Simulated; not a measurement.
# C56O8 slab: relaxing the atoms and single point, part 2 of 2

Aim: for C56O8 slab, 2 runs in a chain (relaxing the atoms and single point).

DFT PBE, scalar-relativistic, plane waves, PAW.

## Step 3: Single point

It takes the final geometry of step 2.

Input file input.yaml:

```yaml
crystal:
  lattice:
    - [5.044499777, 0.0, 0.0]
    - [0.0, 5.044499777, 0.0]
    - [0.0, 0.0, 29.09275]
  atoms:
    - { symbol: C, position: [0.0, 0.0, 0.6990304783] }
    - { symbol: C, position: [0.0, 0.5, 0.6990304783] }
    - { symbol: C, position: [0.5, 0.0, 0.6990304783] }
    - { symbol: C, position: [0.5, 0.5, 0.6990304783] }
    - { symbol: C, position: [0.25, 0.0, 0.6689336799] }
    - { symbol: C, position: [0.25, 0.5, 0.6689336799] }
    - { symbol: C, position: [0.75, 0.0, 0.6689336799] }
    - { symbol: C, position: [0.75, 0.5, 0.6689336799] }
    - { symbol: C, position: [0.25, 0.25, 0.6381424789] }
    - { symbol: C, position: [0.25, 0.75, 0.6381424789] }
    - { symbol: C, position: [0.75, 0.25, 0.6381424789] }
    - { symbol: C, position: [0.75, 0.75, 0.6381424789] }
    - { symbol: C, position: [0.0, 0.25, 0.6074390144] }
    - { symbol: C, position: [0.0, 0.75, 0.6074390144] }
    - { symbol: C, position: [0.5, 0.25, 0.6074390144] }
    - { symbol: C, position: [0.5, 0.75, 0.6074390144] }
    - { symbol: C, position: [0.0, 0.0, 0.5767449709] }
    - { symbol: C, position: [0.0, 0.5, 0.5767449709] }
    - { symbol: C, position: [0.5, 0.0, 0.5767449709] }
    - { symbol: C, position: [0.5, 0.5, 0.5767449709] }
    - { symbol: C, position: [0.25, 0.0, 0.5460466029] }
    - { symbol: C, position: [0.25, 0.5, 0.5460466029] }
    - { symbol: C, position: [0.75, 0.0, 0.5460466029] }
    - { symbol: C, position: [0.75, 0.5, 0.5460466029] }
    - { symbol: C, position: [0.25, 0.25, 0.5153491246] }
    - { symbol: C, position: [0.25, 0.75, 0.5153491246] }
    - { symbol: C, position: [0.75, 0.25, 0.5153491246] }
    - { symbol: C, position: [0.75, 0.75, 0.5153491246] }
    - { symbol: C, position: [0.0, 0.25, 0.4846508752] }
    - { symbol: C, position: [0.0, 0.75, 0.4846508752] }
    - { symbol: C, position: [0.5, 0.25, 0.4846508752] }
    - { symbol: C, position: [0.5, 0.75, 0.4846508752] }
    - { symbol: C, position: [0.0, 0.0, 0.4539533967] }
    - { symbol: C, position: [0.0, 0.5, 0.4539533967] }
    - { symbol: C, position: [0.5, 0.0, 0.4539533967] }
    - { symbol: C, position: [0.5, 0.5, 0.4539533967] }
    - { symbol: C, position: [0.25, 0.0, 0.4232550295] }
    - { symbol: C, position: [0.25, 0.5, 0.4232550295] }
    - { symbol: C, position: [0.75, 0.0, 0.4232550295] }
    - { symbol: C, position: [0.75, 0.5, 0.4232550295] }
    - { symbol: C, position: [0.25, 0.25, 0.392560987] }
    - { symbol: C, position: [0.25, 0.75, 0.392560987] }
    - { symbol: C, position: [0.75, 0.25, 0.392560987] }
    - { symbol: C, position: [0.75, 0.75, 0.392560987] }
    - { symbol: C, position: [0.0, 0.25, 0.3618575233] }
    - { symbol: C, position: [0.0, 0.75, 0.3618575233] }
    - { symbol: C, position: [0.5, 0.25, 0.3618575233] }
    - { symbol: C, position: [0.5, 0.75, 0.3618575233] }
    - { symbol: C, position: [0.0, 0.0, 0.3310663217] }
    - { symbol: C, position: [0.0, 0.5, 0.3310663217] }
    - { symbol: C, position: [0.5, 0.0, 0.3310663217] }
    - { symbol: C, position: [0.5, 0.5, 0.3310663217] }
    - { symbol: C, position: [0.25, 0.0, 0.3009695209] }
    - { symbol: C, position: [0.25, 0.5, 0.3009695209] }
    - { symbol: C, position: [0.75, 0.0, 0.3009695209] }
    - { symbol: C, position: [0.75, 0.5, 0.3009695209] }
    - { symbol: O, position: [0.0, 0.25, 0.7270657484] }
    - { symbol: O, position: [0.0, 0.75, 0.7270657484] }
    - { symbol: O, position: [0.5, 0.25, 0.7270657484] }
    - { symbol: O, position: [0.5, 0.75, 0.7270657484] }
    - { symbol: O, position: [0.25, 0.25, 0.2729342475] }
    - { symbol: O, position: [0.25, 0.75, 0.2729342475] }
    - { symbol: O, position: [0.75, 0.25, 0.2729342475] }
    - { symbol: O, position: [0.75, 0.75, 0.2729342475] }
  defects:
    - { substitution: { at: 0, symbol: C_h } }
    - { substitution: { at: 1, symbol: C_h } }
    - { substitution: { at: 4, symbol: C_h } }
    - { substitution: { at: 8, symbol: C_h } }
    - { substitution: { at: 24, symbol: C_h } }
    - { substitution: { at: 28, symbol: C_h } }
    - { substitution: { at: 44, symbol: C_h } }
    - { substitution: { at: 48, symbol: C_h } }
    - { substitution: { at: 52, symbol: C_h } }
    - { substitution: { at: 53, symbol: C_h } }
    - { substitution: { at: 56, symbol: O_h } }
    - { substitution: { at: 57, symbol: O_h } }
    - { substitution: { at: 58, symbol: O_h } }
    - { substitution: { at: 59, symbol: O_h } }
    - { substitution: { at: 60, symbol: O_h } }
    - { substitution: { at: 61, symbol: O_h } }
    - { substitution: { at: 62, symbol: O_h } }
    - { substitution: { at: 63, symbol: O_h } }
scf:
  occupations: { method: gaussian, width: 0.03 }
output:
  forces: true
  stress: false
  eigenvalues: true
  core_levels: { shells: { C_h: "1s", O_h: "1s" }, counted_from: conduction_bottom }
hamiltonian:
  xc: pbe
efield:
  axis: 3
  dipole_correction: true
kpoints:
  mp_grid: { grid: [6, 6, 1] }
```

Started as:

```sh
dft run input.yaml --threads 8 --pin off --max-ram 20480MiB --backend cpu --events-out ev --progress --plain --runs-dir out
```

Standard output, cut to the lines that bear on the results:

```text
Warning: RAYON_NUM_THREADS=8 ignored (pool sized by the plan → 8); use --threads N
[...]
Pseudopotentials: kind: paw
Pseudopotential: C, paw, valence charge 4, recommended cutoff 420 eV (normal), C.paw
Pseudopotential: O, paw, valence charge 6, recommended cutoff 420 eV (normal), O.paw
Functional definition: PBE
[...]
Crystal: 64 atoms, lattice volume = 740.323 Å³
Basis set: ecut = 420 eV, 14533 PW (Γ), exchange–correlation on 72×72×400 points (8 copies of the dense FFT grid, shifted against one another)
Bands: 200, of which v1, the nominal top of the filled ones, is band 136 counted from 1 (135 counted from 0)
Symmetry: 1 space group operations
k-points: 20 of 36 (time reversal used)
[...]
  O_h 56           1     1s               –     +0.000       532.096         –    21
  O_h 57           1     1s               –     +0.000       532.096         –    20
  O_h 58           1     1s               –     -0.000       532.096         –    21
  O_h 59           1     1s               –     +0.000       532.096         –    21
  O_h 60           1     1s               –     -0.000       532.096         –    20
  O_h 61           1     1s               –     -0.000       532.096         –    22
  O_h 62           1     1s               –     -0.000       532.096         –    20
  O_h 63           1     1s               –     -0.000       532.096         –    20
  the dataset of C_h with a 1s hole: scattering error 0.003 eV (0.001 eV in the local channel); free atom: scalar-relativistic, large and small components
  the dataset of O_h with a 1s hole: scattering error 0.001 eV (0.001 eV in the local channel); free atom: scalar-relativistic, large and small components
  C_h 8 1s: stability_check_not_made
  C_h 24 1s: stability_check_not_made
  C_h 44 1s: stability_check_not_made
```

It took 54 min on 8 threads of Intel Xeon Platinum 8488C (Sapphire Rapids), shared host; peak memory 7.8 GiB.

## Step 4: Summary of results

The summary covers parts 1 to 2.

```
step  energy above the lowest (eV)  gap on the mesh (eV)     time
   2                         0.000                  1.80  3.6 min
   3                         0.000                  1.80   54 min
```

**Reading.** The values hold for the settings typed; their convergence was not tested in this session.

These are semilocal Kohn-Sham gaps, which aren't the measured quantity. Such gaps usually fall short of the measured ones.
